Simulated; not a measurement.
**AlCl2: convergence with k mesh**

Input of the first run (k mesh 2 × 2 × 2); the others differ in this setting and in those tied to it:

The input input.yaml:

```yaml
crystal:
  lattice:
    - [4.6265386, 0.0, 0.0]
    - [0.0, 4.6265386, 0.0]
    - [0.0, 0.0, 3.77210677]
  atoms:
    - { symbol: Al, position: [0.003473, 0.005478, 0.524169] }
    - { symbol: Cl, position: [0.506212, -0.002036, 0.363323] }
    - { symbol: Cl, position: [-0.0018, 0.494181, 0.370936] }
hamiltonian:
  xc: pbe
  pseudopotentials: { kind: paw }
kpoints:
  mp_grid: { grid: [2, 2, 2] }
scf:
  occupations: { method: gaussian, width: 0.1 }
output:
  forces: true
  stress: true
  eigenvalues: true
```

Potentials or basis: built-in PAW.

Run with:

```console
$ dft run input.yaml --threads 2 --pin off --max-ram 5632MiB --backend cpu --events-out ev --progress --plain --runs-dir out
```

The cell isn't the ideal one: atoms moved at random, drawn with an rms of 0.05 Å.

The cell was built by a generator and needn't be a form met in nature.

Hardware: 2 threads of Arm Neoverse V2 (shared host).

**Question.** The values tried are 2 × 2 × 2, 2 × 2 × 3, 3 × 3 × 4, 4 × 4 × 4, 4 × 4 × 5, 5 × 5 × 6, 7 × 7 × 8, 8 × 8 × 10, 10 × 10 × 12, loosest first. From which on does the largest force stay within 0.005 eV/Å of the tightest run that finished?

**Answer.** From 8 × 8 × 10 on.

| k mesh | energy less the tightest run, at zero smearing (meV/atom) | pressure (GPa) | largest force (eV/Å) | SCF cycles | CPU time (s) | peak memory (GiB) |
| --- | --- | --- | --- | --- | --- | --- |
| 2 × 2 × 2 | -60.36 | 0.92 | 0.389 | 9 | 0.95 | 0.27 |
| 2 × 2 × 3 | -94.66 | -0.24 | 0.251 | 8 | 1.1 | 0.28 |
| 3 × 3 × 4 | 17.85 | 0.42 | 0.173 | 8 | 2.3 | 0.3 |
| 4 × 4 × 4 | -0.43 | 0.51 | 0.219 | 7 | 3.5 | 0.33 |
| 4 × 4 × 5 | -2.26 | 0.19 | 0.186 | 7 | 4.3 | 0.34 |
| 5 × 5 × 6 | 0.89 | 0.28 | 0.204 | 7 | 7.8 | 0.37 |
| 7 × 7 × 8 | -1.50 | 0.39 | 0.220 | 7 | 19 | 0.5 |
| 8 × 8 × 10 | -1.17 | 0.33 | 0.202 | 8 | 35 | 0.63 |
| 10 × 10 × 12 | 0.00 | 0.34 | 0.205 | 7 | 58 | 0.92 |

Against the tightest run, the pressure stays within 0.1 GPa from 5 × 5 × 6 on. Not settled before the last step: the energy (to 1 meV/atom). Meshes of other sizes hit other points, so gaps and Fermi surfaces needn't settle smoothly. The tightest run that finished is the yardstick and may itself not be fully converged.

Caveat, for the tightest run too: an odd number of electrons without spin polarisation forces a metal; a magnetic or distorted state may lie lower.
